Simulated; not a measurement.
Theory: DFT PBE, scalar-relativistic, plane waves, PAW. All cells share a 420 eV cutoff and Γ-centred k meshes spaced at most about 0.3 Å⁻¹ (about 0.25 or finer for metals, 2π included). Spin is collinear in cells that carry moments; the others ran without spin or lost their moments.

All energies are static (0 K, no zero-point motion).

**Question.** Order these relaxed structures of Na6N by energy, lowest first, with the energy over the lowest of them.
A.
(no moments)
```
Na N
1.0
     0.00000    4.97885    4.97885
     4.97885    0.00000    4.97885
     4.97885    4.97885    0.00000
Na N
6 1
Direct
  0.73501 0.26499 0.26499
  0.26499 0.73501 0.73501
  0.26499 0.73501 0.26499
  0.73501 0.26499 0.73501
  0.26499 0.26499 0.73501
  0.73501 0.73501 0.26499
  0.50000 0.50000 0.50000
```

B.
(parallel moments up to 2.8 μB)
```
Na N
1.0
     8.33745    0.00000    0.00000
     0.00000    8.33745    0.00000
     0.00000    0.00000    8.33745
Na N
6 1
Direct
  0.19744 0.50000 0.50000
  0.50000 0.50000 0.80256
  0.50000 0.50000 0.19744
  0.50000 0.19744 0.50000
  0.50000 0.80256 0.50000
  0.80256 0.50000 0.50000
  0.00000 0.00000 0.00000
```

**Answer.** A (0 meV/atom), B (897 meV/atom). Forms: A Fm-3m; B Pm-3m. Counting Na atoms around N (those within 1.25 times the shortest such distance or 1.15 times the sum of covalent radii; the shortest distance is added where it is long for a bond): A has N 6; B has N 24 from 6.1 Å. Both come from invented guesses. Even the lowest of the cells shown lies +0.18 eV/atom against the elements.

Another magnetic order may lie lower. Cells relaxed within their symmetry can be saddle points. Some types were kept out of the candidates beforehand, so the set may lack a known form.
